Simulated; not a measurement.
TiO₂: the change of energy above lowest point and pressure with volume per atom

All results are calculated (development build). Equation of state of a cubic crystal from periodic Kohn-Sham density functional theory without spin; pressure corrected for the finite basis.

Cell of the first row (space group Fm-3m, No. 225):
```
TiO2
1.0
      0.0000     2.3491     2.3491
      2.3491     0.0000     2.3491
      2.3491     2.3491     0.0000
Ti O
1 2
Direct
  0.00000 0.00000 0.00000
  0.25000 0.25000 0.25000
  0.75000 0.75000 0.75000
```

Settings of every row: formula TiO2; structure type fluorite; functional r2SCAN; spin treatment none; k mesh 12x12x12; occupation method fermi-dirac; occupation width 0.1 eV; wave cutoff 500 eV; datasets soft-1 PAW; density cutoff ratio 4.

Limits: a cubic model structure, not a phase known at ambient conditions.

```csv
row,volume per atom (Å³),energy above lowest point (meV/atom),pressure (GPa)
1,8.642,?,?
2,8.923,6.53,8.365
3,9.205,0,-0.7
4,9.487,8.2,-8.42
5,9.769,28.99,-14.996
```

Question: what energy above lowest point and pressure should row 1 give?

Worked fit of energy above lowest point. Take u = (V_r/V)^(2/3) − 1 with V_r = 9.346 Å³ an atom, which is twice the finite (Eulerian) strain; such expansions in the strain, on which the Birch-Murnaghan equation of state is built, carry the rest volume and the bulk modulus. The shown rows have u = 0.03136, 0.01019, -0.00993, -0.02908. Least squares give energy above lowest point = 2.401 − 411.17 × u + 17306.3 × u² meV/atom; a straight line predicts inner rows, each left out in turn, worse (root mean square 10 against 0.02 meV/atom). The rows lie off it by 0.00, -0.01, 0.01, 0.00. Its lowest point lies at u = 0.0119, or V = 9.182 Å³ an atom, and the curvature there gives the bulk modulus at fixed shape and fractions, B = (4/9)(1 + u)² E″(u)/V = 275 GPa. The withheld row has u = 0.0536, so the fit gives 2.401 − 411.17 × (0.0536) + 17306.3 × (0.0536)² = 30.08 meV/atom.

The calculation gave 30.36 meV/atom. The fit lies 0.28 meV/atom (0.92 % of the column's range) below it; its largest miss of a shown row is 0.01 meV/atom. This row lies beyond the range of the fit.

Worked fit of pressure. Take u = (V_r/V)^(2/3) − 1 with V_r = 9.346 Å³ an atom, which is twice the finite (Eulerian) strain; such expansions in the strain, on which the Birch-Murnaghan equation of state is built, carry the rest volume and the bulk modulus. The shown rows have u = 0.03136, 0.01019, -0.00993, -0.02908. Least squares give pressure = −4.7167 + 384.044 × u + 1053.61 × u² GPa; a straight line predicts inner rows, each left out in turn, worse (root mean square 0.61 against 0.014 GPa). The rows lie off it by 0.002, -0.006, 0.006, -0.002 (root mean square 0.0045 GPa). The pressure vanishes at u = 0.0119, or V = 9.182 Å³ an atom, and there the bulk modulus at fixed shape and fractions is B = −V dP/dV = (2/3)(1 + u) dP/du = 276 GPa. The withheld row has u = 0.0536, so the fit gives −4.7167 + 384.044 × (0.0536) + 1053.61 × (0.0536)² = 18.895 GPa.

The calculation gave 19.011 GPa. The fit lies 0.116 GPa (0.34 % of the column's range) below it; its largest miss of a shown row is 0.006 GPa. This row lies beyond the range of the fit.
